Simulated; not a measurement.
All numbers below come from an electronic-structure code, DFT PBE, scalar-relativistic, plane waves, PAW. All cells share a 420 eV cutoff and Γ-centred k meshes spaced at most about 0.3 Å⁻¹ (about 0.25 or finer for metals, 2π included). No spin polarisation.

These are static total energies at zero pressure.

Two forms of Zr₂Si₂C were relaxed alike.

1. Space group Immm (No. 71), orthorhombic, a = 3.177 Å, b = 6.822 Å, c = 7.344 Å. Zr has 2 C at 2.30 Å, 6 Si at 2.73–2.85 Å and 3 Zr at 3.18–3.32 Å; around Si lie 1 Si at 2.48 Å, 2 C at 2.69 Å, 6 Zr at 2.73–2.85 Å and 2 Si at 3.18 Å; C is surrounded by 4 Zr at 2.30 Å and 4 Si at 2.69 Å.

2. Space group P-1 (No. 2), triclinic, a = 3.869 Å, b = 5.963 Å, c = 7.809 Å, α = 101.7°, β = 95.6°, γ = 103.5°. Zr on its first site is surrounded by 2 C at 2.27 Å, 5 Si at 2.67–2.96 Å and 2 Zr at 3.20–3.33 Å; Zr on its second site has 1 C at 2.33 Å, 7 Si at 2.60–3.07 Å and 2 Zr at 3.05–3.09 Å; around Si on its first site lie 1 C at 2.07 Å, 4 Zr at 2.60–2.72 Å, 2 Si at 2.67–2.81 Å, 2 Zr at 2.99–3.07 Å and 1 C at 3.03 Å; Si on its second site is surrounded by 1 C at 1.94 Å, 1 Si at 2.67 Å and 6 Zr at 2.76–2.96 Å; around C lie 1 Si at 1.94 Å, 1 Si at 2.07 Å and 3 Zr at 2.27–2.33 Å.

Problem. Which form is favoured at zero pressure, and by what margin per atom?

Solution. Cell 1 is lower, by 98 meV/atom. Cell 1 has space group Immm (No. 71), 15.9 Å³/atom and no gap on its mesh; cell 2 has space group P-1 (No. 2), 17.0 Å³/atom and no gap. Counting C or Si atoms around Zr (for each partner element, those within 1.25 times its shortest distance or 1.15 times the sum of covalent radii, where it is the nearest in units of that sum or under 1.3; a slash parts the counts of unlike sites), cell 1 has Zr 8 and cell 2 has Zr 7/8. Cell 1 holds Si–Si pairs (shortest 2.48 Å); in cell 2 the shortest Si–Si distance is 2.67 Å, near bonding range too. The denser one is the lower, and pressure would at first widen the difference. Origin: cell 1, invented; cell 2, invented, then shaken at random and relaxed again. The lowest form computed isn't among them: it has space group P-3m1 (No. 164), 15.9 Å³/atom and lies 0.35 eV/atom below the best shown.

Cells relaxed within their symmetry can be saddle points. Some structure types and database cells were kept out of the candidates from the start, so a known form may be missing.
